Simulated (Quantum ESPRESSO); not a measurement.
# MgTeW2 (R3m) in Quantum ESPRESSO: single point with PBE

Aim: the single point of MgTeW2 with PBE.

Everything below comes from runs of Quantum ESPRESSO 7.5. Logs are shortened: lines on timing, memory, paths and dates and some standing lists are left out, and cuts for length are marked.

## Step 1: The crystal as given

Symmetry: R3m, No. 160, trigonal system. The conventional cell has a = 4.081 Å, b = 4.081 Å, c = 19.976 Å, α = 90.00°, β = 90.00°, γ = 120.00°. Around Mg (site symmetry 3m) lie 4 W at 2.50 Å. Te (site symmetry 3m) has 4 W at 2.50 Å as nearest neighbours. W (site symmetry 3m) has 1 Mg at 2.50 Å and 3 Te at 2.50 Å as nearest neighbours. Around W (site symmetry 3m) lie 3 Mg at 2.50 Å and 1 Te at 2.50 Å.

The cell was built by a generator and needn't be a form met in nature.

## Step 2: Single point, PBE

run.py

```python
import numpy as np
from ase.calculators.espresso import Espresso, EspressoProfile
from ase.io import read

atoms = read('MgTeW2.xyz')

input_data = {
    'control': {'calculation': 'scf', 'prefix': 'pwscf', 'outdir': './tmp', 'tprnfor': True, 'tstress': True, 'disk_io': 'nowf'},
    'system': {'ecutwfc': 55.0, 'ecutrho': 440.0, 'nbnd': 26, 'occupations': 'smearing', 'smearing': 'fd', 'degauss': 0.00367493},
    'electrons': {'conv_thr': 8e-10, 'electron_maxstep': 120, 'mixing_beta': 0.5},
}
pseudopotentials = {'Mg': 'Mg.pbe-n-kjpaw_psl.0.3.0.UPF', 'W': 'W_pbe_v1.2.uspp.F.UPF', 'Te': 'Te_pbe_v1.uspp.F.UPF'}
profile = EspressoProfile(command='pw.x', pseudo_dir='pseudo')
dft = Espresso(profile=profile, input_data=input_data, pseudopotentials=pseudopotentials, kpts=(8, 8, 8), koffset=(0, 0, 0))
atoms.calc = dft

print(f'energy {atoms.get_potential_energy():.8f} eV')
print('forces (eV/A)')
print(np.round(atoms.get_forces(), 6))
print('stress (eV/A^3, Voigt)')
print(np.round(atoms.get_stress(), 8))
print(f'Fermi level {dft.get_fermi_level():.4f} eV')
```

MgTeW2.xyz

```xyz
4
Lattice="2.0402603300 1.1779448500 6.6587988400 -2.0402603300 1.1779448500 6.6587988400 0.0000000000 -2.3558897000 6.6587988400" Properties=species:S:1:pos:R:3 pbc="T T T"
Mg     0.0000000000      0.0000000000      0.0048163092
Te     0.0000000000      0.0000000000      9.9856229030
W      0.0000000000      0.0000000000     17.4824584785
W      0.0000000000      0.0000000000      7.4857762429
```

Potentials or basis: SSSP 1.3 efficiency PBE.

Command:

```
OMP_NUM_THREADS=1 python run.py
```

The program printed:

```text
energy -5137.74137822 eV
forces (eV/A)
[[-0.       -0.        0.046341]
 [ 0.        0.        0.344136]
 [ 0.        0.        0.875292]
 [-0.        0.       -1.26577 ]]
stress (eV/A^3, Voigt)
[-0.10173554 -0.10173554 -0.08965166  0.          0.         -0.        ]
Fermi level 9.6476 eV
```

espresso.pwi:

```text
&CONTROL
   calculation      = 'scf'
   tstress          = .true.
   tprnfor          = .true.
   outdir           = './tmp'
   prefix           = 'pwscf'
   disk_io          = 'nowf'
   pseudo_dir       = 'pseudo'
/
&SYSTEM
   nbnd             = 26
   ecutwfc          = 55.0
   ecutrho          = 440.0
   occupations      = 'smearing'
   degauss          = 0.00367493
   smearing         = 'fd'
   ntyp             = 3
   nat              = 4
   ibrav            = 0
/
&ELECTRONS
   electron_maxstep = 120
   conv_thr         = 8e-10
   mixing_beta      = 0.5
/
&IONS
/
&CELL
/
&FCP
/
&RISM
/
ATOMIC_SPECIES
Mg 24.305 Mg.pbe-n-kjpaw_psl.0.3.0.UPF
Te 127.6 Te_pbe_v1.uspp.F.UPF
W 183.84 W_pbe_v1.2.uspp.F.UPF

K_POINTS automatic
8 8 8  0 0 0

CELL_PARAMETERS angstrom
2.04026033000000 1.17794485000000 6.65879884000000
-2.04026033000000 1.17794485000000 6.65879884000000
0.00000000000000 -2.35588970000000 6.65879884000000

ATOMIC_POSITIONS angstrom
Mg 0.0000000000 0.0000000000 0.0048163092  
Te 0.0000000000 0.0000000000 9.9856229030  
W 0.0000000000 0.0000000000 17.4824584785  
W 0.0000000000 0.0000000000 7.4857762429
```

espresso.pwo:

```text
This program is part of the open-source Quantum ESPRESSO suite
     for quantum simulation of materials; please cite
         "P. Giannozzi et al., J. Phys.:Condens. Matter 21 395502 (2009);
         "P. Giannozzi et al., J. Phys.:Condens. Matter 29 465901 (2017);
         "P. Giannozzi et al., J. Chem. Phys. 152 154105 (2020);
     in publications or presentations arising from this work. More details at

Warning: card &CELL ignored
Warning: card &FCP ignored
Warning: card &RISM ignored

     file Mg.pbe-n-kjpaw_psl.0.3.0.UPF: wavefunction(s)  3S renormalized
     Message from routine setup:
     using ibrav=0 with symmetry is DISCOURAGED, use correct ibrav instead

     G-vector sticks info
     --------------------
     sticks:   dense  smooth     PW     G-vecs:    dense   smooth      PW
     Sum        3453    1731    539               101161    35717    6207

     Using Slab Decomposition

     bravais-lattice index     =            0
     lattice parameter (alat)  =      13.3477  a.u.
     unit-cell volume          =     647.9691 (a.u.)^3
     number of atoms/cell      =            4
     number of atomic types    =            3
     number of electrons       =        36.00
     number of Kohn-Sham states=           26
     kinetic-energy cutoff     =      55.0000  Ry
     charge density cutoff     =     440.0000  Ry
     scf convergence threshold =      8.0E-10
     mixing beta               =       0.5000
     number of iterations used =            8  plain     mixing
     Exchange-correlation= SLA  PW   PBE  PBE
                           (   1   4   3   4   0   0   0)

     celldm(1)=  13.347651  celldm(2)=   0.000000  celldm(3)=   0.000000
     celldm(4)=   0.000000  celldm(5)=   0.000000  celldm(6)=   0.000000

     crystal axes: (cart. coord. in units of alat)
               a(1) = (   0.288855   0.166770   0.942736 )
               a(2) = (  -0.288855   0.166770   0.942736 )
               a(3) = (   0.000000  -0.333541   0.942736 )

     reciprocal axes: (cart. coord. in units 2 pi/alat)
               b(1) = (  1.730973  0.999378  0.353581 )
               b(2) = ( -1.730973  0.999378  0.353581 )
               b(3) = ( -0.000000 -1.998756  0.353581 )

     PseudoPot. # 1 for Mg read from file:
     Mg.pbe-n-kjpaw_psl.0.3.0.UPF
     Pseudo is Projector augmented-wave + core cor, Zval =  2.0
     Generated using "atomic" code by A. Dal Corso  v.5.0.99 svn rev. 10869
     Shape of augmentation charge: PSQ
     Using radial grid of 1129 points,  4 beta functions with:
                l(1) =   0
                l(2) =   0
                l(3) =   1
                l(4) =   1
     Q(r) pseudized with 0 coefficients

     PseudoPot. # 2 for Te read from file:
     Te_pbe_v1.uspp.F.UPF
     Pseudo is Ultrasoft + core correction, Zval =  6.0
     Generated by new atomic code, or converted to UPF format
     Using radial grid of  891 points,  5 beta functions with:
                l(1) =   0
                l(2) =   0
                l(3) =   1
                l(4) =   1
                l(5) =   2
     Q(r) pseudized with  6 coefficients,  rinner =    1.800   1.800   1.800
                                                       1.800   1.800

     PseudoPot. # 3 for W  read from file:
     W_pbe_v1.2.uspp.F.UPF
     Pseudo is Ultrasoft + core correction, Zval = 14.0
     Generated by new atomic code, or converted to UPF format
     Using radial grid of  923 points,  8 beta functions with:
                l(1) =   0
                l(2) =   0
                l(3) =   0
                l(4) =   1
                l(5) =   1
                l(6) =   2
                l(7) =   2
                l(8) =   3
     Q(r) pseudized with  6 coefficients,  rinner =    1.350   1.350   1.350
                                                       1.350   1.350   1.350
                                                       1.350

     atomic species   valence    mass     pseudopotential
     Mg                2.00    24.30500     Mg( 1.00)
     Te                6.00   127.60000     Te( 1.00)
     W                14.00   183.84000     W ( 1.00)

      6 Sym. Ops. (no inversion) found

   Cartesian axes

     site n.     atom                  positions (alat units)
         1        Mg     tau(   1) = (   0.0000000   0.0000000   0.0006819  )
         2        Te     tau(   2) = (   0.0000000   0.0000000   1.4137389  )
         3        W      tau(   3) = (   0.0000000   0.0000000   2.4751216  )
         4        W      tau(   4) = (   0.0000000   0.0000000   1.0598170  )

     number of k points=    65  Fermi-Dirac smearing, width (Ry)=  0.0037
                       cart. coord. in units 2pi/alat
        k(    1) = (   0.0000000   0.0000000   0.0000000), wk =   0.0039062
        k(    2) = (  -0.0000000  -0.2498445   0.0441976), wk =   0.0234375
        k(    3) = (  -0.0000000  -0.4996890   0.0883952), wk =   0.0234375
        k(    4) = (  -0.0000000  -0.7495334   0.1325928), wk =   0.0234375
        k(    5) = (   0.0000000   0.9993779  -0.1767905), wk =   0.0117188
        k(    6) = (  -0.2163717  -0.1249222   0.0883952), wk =   0.0234375
[... 57 lines left out ...]
        k(   64) = (   1.5146017   0.6246112  -0.1767905), wk =   0.0234375
        k(   65) = (   0.0000000   0.0000000  -0.5303714), wk =   0.0039062

     Dense  grid:   101161 G-vectors     FFT dimensions: (  90,  90,  90)

     Smooth grid:    35717 G-vectors     FFT dimensions: (  64,  64,  64)

     Initial potential from superposition of free atoms

     starting charge      35.7982, renormalised to      36.0000

     negative rho (up, down):  1.269E-01 0.000E+00
     Starting wfcs are   34 randomized atomic wfcs

     Self-consistent Calculation

     iteration #  1     ecut=    55.00 Ry     beta= 0.50
     Davidson diagonalization with overlap
     ethr =  1.00E-02,  avg # of iterations =  2.5

     Threshold (ethr) on eigenvalues was too large:
     Diagonalizing with lowered threshold

     Davidson diagonalization with overlap
     ethr =  4.77E-04,  avg # of iterations =  1.3

     negative rho (up, down):  1.309E-01 0.000E+00

     total energy              =    -377.52473331 Ry
     estimated scf accuracy    <       0.17144977 Ry

     iteration #  2     ecut=    55.00 Ry     beta= 0.50
     Davidson diagonalization with overlap
     ethr =  4.76E-04,  avg # of iterations =  3.5
[... 87 lines left out ...]
     iteration # 12     ecut=    55.00 Ry     beta= 0.50
     Davidson diagonalization with overlap
     ethr =  1.31E-10,  avg # of iterations =  1.3

     negative rho (up, down):  1.344E-01 0.000E+00

     End of self-consistent calculation

          k = 0.0000 0.0000 0.0000 (  4481 PWs)   bands (ev):

   -64.0895 -63.9963 -28.4225 -28.3181 -28.3181 -28.3092 -28.3092 -28.3026
    -3.3474   4.1602   5.1747   5.4214   5.4214   8.2108   8.6891   8.6891
     9.5261   9.5261  10.0097  10.0097  10.0377  13.3629  13.5781  13.5781
    16.3901  16.6574

          k =-0.0000-0.2498 0.0442 (  4443 PWs)   bands (ev):

   -64.0894 -63.9962 -28.4219 -28.3229 -28.3192 -28.3118 -28.3099 -28.3023
    -3.2349   4.2857   4.9848   5.5040   5.5601   8.2127   8.5722   8.7915
     9.3841   9.5844   9.7843   9.8999  10.2553  13.0372  13.5031  14.0569
    15.5150  16.6815
[... 274 lines left out ...]
          k = 1.0819 0.1249-0.2210 (  4472 PWs)   bands (ev):

   -64.0890 -63.9955 -28.4194 -28.3466 -28.3340 -28.3239 -28.3180 -28.2995
    -2.4029   4.3208   5.1050   5.2655   7.4322   8.0562   8.4123   8.7583
     9.0919   9.4892   9.7615  10.0382  10.2188  11.0359  11.7009  12.5514
    13.2770  14.1493

          k = 1.0819-0.1249-0.1768 (  4480 PWs)   bands (ev):

   -64.0890 -63.9955 -28.4190 -28.3471 -28.3336 -28.3228 -28.3190 -28.3000
    -2.4035   4.3249   5.1207   5.3371   7.4470   7.7830   8.5378   8.7167
     9.0630   9.3636   9.6207   9.9583  10.3820  11.4826  11.8959  12.3571
    13.0083  14.1697

          k = 0.8655 0.4997-0.2210 (  4473 PWs)   bands (ev):

   -64.0890 -63.9956 -28.4201 -28.3497 -28.3273 -28.3264 -28.3127 -28.2995
    -2.4936   3.8063   5.1316   5.9490   7.0613   7.8645   8.6197   9.1682
     9.3840   9.5540  10.0813  10.2520  10.3825  10.4286  11.3009  11.5798
    14.2622  14.8953
[... 141 lines left out ...]
          k = 0.0000 0.0000-0.5304 (  4428 PWs)   bands (ev):

   -64.0895 -63.9963 -28.4205 -28.3175 -28.3175 -28.3099 -28.3099 -28.3046
    -3.3092   3.4299   5.4605   5.4605   6.0296   7.7353   8.9185   8.9185
     9.3139   9.3139   9.6098   9.6098  12.3483  12.6799  13.9429  14.4430
    14.4430  16.5907

     the Fermi energy is     9.6476 ev

!    total energy              =    -377.61705936 Ry
     estimated scf accuracy    <          4.5E-10 Ry
     smearing contrib. (-TS)   =      -0.00414543 Ry
     internal energy E=F+TS    =    -377.61291393 Ry

     The total energy is F=E-TS. E is the sum of the following terms:
     one-electron contribution =    -121.19061640 Ry
     hartree contribution      =      69.63064269 Ry
     xc contribution           =     -98.54329078 Ry
     ewald contribution        =    -196.13633247 Ry
     one-center paw contrib.   =     -31.37331697 Ry

     convergence has been achieved in  12 iterations

     negative rho (up, down):  1.344E-01 0.000E+00

     Forces acting on atoms (cartesian axes, Ry/au):

     atom    1 type  1   force =    -0.00000000   -0.00000000    0.00180238
     atom    2 type  2   force =     0.00000000    0.00000000    0.01338477
     atom    3 type  3   force =     0.00000000    0.00000000    0.03404345
     atom    4 type  3   force =    -0.00000000    0.00000000   -0.04923060

     Total force =     0.061360     Total SCF correction =     0.000007

     Computing stress (Cartesian axis) and pressure

     negative rho (up, down):  1.344E-01 0.000E+00
          total   stress  (Ry/bohr**3)                   (kbar)     P=      156.54
   0.00110804   0.00000000  -0.00000000          163.00        0.00       -0.00
   0.00000000   0.00110804  -0.00000000            0.00      163.00       -0.00
  -0.00000000   0.00000000   0.00097643           -0.00        0.00      143.64

=------------------------------------------------------------------------------=
   JOB DONE.
=------------------------------------------------------------------------------=
```

Wall time 4.5 min (1 thread of Intel Xeon Platinum 8488C (Sapphire Rapids), shared host); peak memory 0.83 GiB.

What came out:

```yaml
Free_energy: -5137.7418 eV
Pressure: 15.7 GPa
Largest_force: 1.266 eV/Å
Band_gap_on_the_k_mesh: none (metal or under the smearing width)
```

Forces in eV/Å, atoms in the order of the input:
```
Mg   0.000  0.000  0.046
Te   0.000  0.000  0.344
W    0.000  0.000  0.875
W    0.000  0.000 -1.266
```

Stress tensor (GPa, compression positive):
```
16.30  0.00  0.00
 0.00 16.30  0.00
 0.00  0.00 14.36
```

Caveat: so large a pressure means that the cell lies far from this level's equilibrium, or that cutoff or potentials fall short; forces of over 1 eV/Å show positions far from the minimum, so gaps and moduli don't describe the material at rest. The run has no spin-orbit coupling, so splittings on Te, W are missing.

## Step 3: The reference run

An earlier run on the cell as given: functional PBE; potentials or basis SSSP 1.3 efficiency PBE; cutoff 748 eV; density cutoff 5987 eV; k mesh 8 × 8 × 8; occupations fermi-dirac, width 0.05 eV; no spin polarisation.

- Pressure: 15.7 GPa
- Largest force: 1.266 eV/Å
- Band gap on the k mesh: none (metal or under the smearing width)
